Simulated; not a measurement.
Space group P4/mmm (No. 123). a = 3.166 Å, b = 3.166 Å, c = 6.332 Å, α = 90.00°, β = 90.00°, γ = 90.00°
```
atom  site  symmetry       x       y       z
  Mo    2h       4mm  0.5000  0.5000  0.7494
  Mo    1b     4/mmm  0.0000  0.0000  0.5000
   W    1a     4/mmm  0.0000  0.0000  0.0000
```

Equation of state of this Mo3W structure (not necessarily the ground state), with shape and atoms relaxed at each volume where symmetry leaves them free. It has no gap at any of these volumes. Method: DFT PBE, scalar-relativistic, plane waves, PAW.

Settings: cutoff 420 eV, Γ-centred mesh 12×12×6 on the computed 4-atom cell, Gaussian smearing of 0.10 eV; no spin polarisation.

| V (Å³/atom) | E − E(largest V) (meV/atom) | P (GPa) |
| --- | --- | --- |
| 13.961 | 129.95 | 45.72 |
| 14.437 | 15.65 | 31.46 |
| 14.913 | -59.21 | 19.25 |
| 15.389 | -100.46 | 8.84 |
| 15.865 | -113.13 | 0.00 |
| 16.341 | -101.61 | -7.50 |
| 16.816 | -69.56 | -13.90 |
| 17.451 | 0.00 | -20.99 |

**Question.** Fit a third-order Birch–Murnaghan equation, E = E0 + (9V0B0/16)·[(x − 1)³B0' + (x − 1)²(6 − 4x)] with x = (V0/V)^(2/3), to E(V).

**Answer.** V0 = 15.86 Å³/atom, B0 = 271 GPa, B0' = 4.4.

Spin-orbit coupling is left out, which matters for the bands of heavy elements.

The cell was found from a proposed guess, not taken from experiment.

Timing: of two of the runs behind this (PBE cell relaxation; inputs of 4 atoms), the shorter took 11 s of wall time and the longer 51 s, on one thread of Arm Neoverse V2. Launch command: `dft run input.yaml --threads 1 --pin off --max-ram 2560MiB --backend cpu --events-out ev --progress --plain --runs-dir out`. The hosts were shared, and the program was a development build.
